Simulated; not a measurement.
An input (plane waves, PAW) for ScF3 in the ReO3-type structure that has something wrong with it:

```yaml
crystal:
  lattice:
    - [4.0630531856, 0.0, 0.0]
    - [0.0, 4.0630531856, 0.0]
    - [0.0, 0.0, 4.0630531856]
  atoms:
    - { symbol: Sc, position: [0.0, 0.0, 0.0] }
    - { symbol: F, position: [0.5, 0.0, 0.0] }
    - { symbol: F, position: [0.0, 0.0, 0.5] }
    - { symbol: F, position: [0.0, 0.5, 0.0] }
basis:
  ecutwfc: 420
  ecutrho_ratio: 4
kpoints:
  mp_grid: { grid: [1, 1, 1] }
hamiltonian:
  xc: pbe
scf:
  occupations: { method: gaussian, width: 0.05 }
  max_iter: 80
output:
  forces: true
  stress: true
magnetization:
  noncollinear: true
  spin_orbit: true
```

Launched as:
```sh
dft run input.yaml --threads 4 --pin off --max-ram 7168MiB --backend cpu --events-out ev --progress --plain --runs-dir out
```

Q: What is wrong with it?

A: One k-point for a small cell. Against the sound input: kpoints.mp_grid.grid: [6, 6, 6] → [1, 1, 1] (the cap on iterations is only a precaution).

What the program printed:

SCF trace (energy estimate counted from the last row):
```
iteration   ΔE (eV)  density residual (eV)  M (μB)
        1    -0.017                 1.53e0  0.00e0
        2     0.084                6.70e-1  0.00e0
        3     0.024                9.17e-2  0.00e0
        4     0.005                1.03e-2  0.00e0
        5   5.9e-04                9.17e-4  0.00e0
        6  -1.1e-04                2.12e-5  0.00e0
        7   1.0e-06                1.92e-7  0.00e0
        8     0.000                5.23e-9  0.00e0
```

```
SCF 1 converged in 8 iterations: F = -4561.197196 eV  dr2 = 5.23e-9
SCF converged after 8 iterations
Magnetization: |M| = 0.0000 μB,  M = (+0.0000, +0.0000, +0.0000) μB
Absolute magnetization: 0.0000 μB (∫|m|)
  site 0: m = (+0.0000, +0.0000, +0.0000) μB, |m| = 0.0000 μB  (R = 0.84 Å)
  site 1: m = (+0.0000, +0.0000, +0.0000) μB, |m| = 0.0000 μB  (R = 0.84 Å)
  site 2: m = (+0.0000, +0.0000, +0.0000) μB, |m| = 0.0000 μB  (R = 0.84 Å)
  site 3: m = (+0.0000, +0.0000, +0.0000) μB, |m| = 0.0000 μB  (R = 0.84 Å)
Free energy (F): -4561.197196 eV
E sigma→0 (E₀):  -4561.197196 eV
Fermi energy:    1.861718 eV
--- Forces (eV/Å), atoms counted from 1 ---
  atom   1  Sc     0.00000000     0.00000000     0.00000000
  atom   2  F      0.00000000     0.00000000     0.00000000
  atom   3  F      0.00000000     0.00000000     0.00000000
  atom   4  F      0.00000000     0.00000000     0.00000000
--- Stress (GPa, compression-positive) ---
       23.080107       0.000000       0.000000
        0.000000      23.080107       0.000000
        0.000000       0.000000      23.080107
  P = ⅓ Tr σ = 23.0801 GPa (230.801 kbar)
```

The run converged all the same; its pressure of 23 GPa shows the fault against the sound run's. Its energy lies 1832 meV/atom from the sound one. Cost: 1 s on 4 threads of Arm Neoverse N1, with other jobs on the host, peak memory 0.39 GiB. The run before the change (PBE with spin–orbit coupling, 420 eV, 6×6×6 mesh) gave:

```tsv
run	P (GPa)	gap on the mesh (eV)	cell moment (μB)	largest force component (eV/Å)
sound	0.0	6.13	0.00 (no moment typed)	0.000
spoiled	23.1	3.57	0.00 (no moment typed)	0.000
```

The start was a prototype's sites filled with these elements; the Crystallography Open Database holds the compound in this structure. The ideal cubic cell shuts out tilts of the octahedra, which such structures often take.

Of that run: Semilocal functionals underestimate band gaps, commonly by a third or more.
